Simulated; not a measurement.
# Kick test of a cell of Zn₃CdSe₄

The cell was found from a structure generator's guess, not taken from experiment.

Method: DFT PBE, scalar-relativistic, plane waves, PAW. Settings: cutoff 420 eV, Γ-centred mesh 8×8×4 on the computed 8-atom cell, Gaussian smearing of 0.02 eV; no spin polarisation.

The cell below (8 atoms, space group P-4m2 (No. 115)) is relaxed within its symmetry.

```
Zn Cd Se
1.0
     4.11995    0.00000    0.00000
     0.00000    4.11995    0.00000
     0.00000    0.00000   11.77889
Zn Cd Se
3 1 4
Cartesian
  2.0600 2.0600 8.7051
  0.0000 0.0000 5.8894
  2.0600 2.0600 3.0738
  0.0000 0.0000 0.0000
  2.0600 0.0000 10.1023
  0.0000 2.0600 7.2968
  2.0600 0.0000 4.4821
  0.0000 2.0600 1.6766
```

For the test it was strained at random (σ = 1.5 % a component), the atoms were moved at random (σ = 0.15 Å), and all was relaxed again on a coarse 4×4×1 mesh (in the run’s order of axes) with 0.10 eV smearing, with no symmetry imposed.

Question: What happens?

Answer: It returns, within 1 meV/atom of the unmoved cell on that mesh and with the same symmetry when read at 0.1 Å. So it is stable against the distortions that fit this cell and that this random move excites. Modes that don't fit the cell aren't tested.

Wall time of the runs with 8 atoms in the input, where recorded: PBE single point, 7.1 s; PBE cell relaxation (2 runs), 92 s to 4.3 min each. They ran on one thread of Arm Neoverse V2. This isn't a like-for-like benchmark. The hosts were shared, and the program was a development build.
